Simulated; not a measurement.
The calculation used DFT PBE, scalar-relativistic, plane waves, PAW. Cutoff 420 eV, Γ-centred meshes of about 0.25 Å⁻¹ or finer for metals and 0.3 Å⁻¹ for insulators (2π included), Gaussian smearing. No spin polarisation.

These are static total energies at zero pressure.

Two forms of Ta5Cu were relaxed alike.

A. Space group Cmme (No. 67), orthorhombic, a = 3.382 Å, b = 4.565 Å, c = 27.002 Å. Around Ta on its first site lie 8 Ta at 2.84–2.90 Å and 6 Ta at 3.24–3.38 Å; around Ta on its second site lie 2 Cu at 2.66 Å, 6 Ta at 2.84–2.86 Å, 2 Cu at 3.07 Å and 4 Ta at 3.24–3.38 Å; around Ta on its third site lie 8 Ta at 2.84–2.90 Å and 6 Ta at 3.28–3.38 Å; around Ta on its fourth site lie 8 Ta at 2.84–2.90 Å and 6 Ta at 3.28–3.38 Å; Cu is surrounded by 2 Cu at 2.46 Å, 2 Ta at 2.66 Å, 6 Cu at 2.84–2.90 Å and 2 Ta at 3.07 Å; 1 more site not described.

B. Space group P4/mmm (No. 123), tetragonal, a = 3.322 Å, c = 9.390 Å. Ta on a site of symmetry 4mm has 4 Cu at 2.76 Å, 5 Ta at 2.84–2.92 Å and 5 Ta at 3.24–3.32 Å; Ta on a second site of symmetry 4mm is surrounded by 8 Ta at 2.84–2.87 Å, 1 Cu at 3.05 Å and 5 Ta at 3.29–3.32 Å; Ta on a site of symmetry 4/mmm is surrounded by 8 Ta at 2.87 Å and 6 Ta at 3.24–3.32 Å; Cu has 8 Ta at 2.76 Å, 2 Ta at 3.05 Å and 4 Cu at 3.32 Å.

Task: Which form is favoured at zero pressure, and by what margin per atom?

Result: They are level within the accuracy (5 meV/atom apart, with A the lower in these runs). A has Ta and Cu ordered on bcc sites, space group Cmme (No. 67), 17.4 Å³/atom and no gap on its mesh; B has Ta and Cu ordered on bcc sites, space group P4/mmm (No. 123), 17.3 Å³/atom and no gap. Counting all near atoms (those within 1.25 times the shortest distance at each site; a plus sign parts nearer from farther groups; a slash parts the counts of unlike sites), A has Ta 12/8+6, Cu 12 and B has Ta 14/8+6/9+5, Cu 8+6. Even the lower one lies +0.05 eV/atom against the reference forms of the elements (uncorrected), so neither is stable at this level. Both come from trial cells of a structure search, whose lowest cell (P4/nmm, 17.3 Å³/atom) lies 33 meV/atom below the lower of the two.

The k mesh leaves some 4 meV/atom of noise in the energy of each metallic cell. These runs have no spin–orbit coupling, which can matter for Ta. Cells relaxed within their symmetry can be saddle points. Some types were kept out of the candidates beforehand, so the set may lack a known form.

Timing: 3 of the runs behind this (PBE cell relaxation; inputs of 6 to 12 atoms) took 3.5 to 22 min of wall time each, on one thread of Intel Xeon at 2.5 GHz (Skylake/Cascade Lake). Launch command: `dft run input.yaml --threads 1 --pin off --max-ram 2560MiB --backend cpu --events-out ev --progress --plain --runs-dir out`. The hosts were shared with other jobs. The program was a development build.
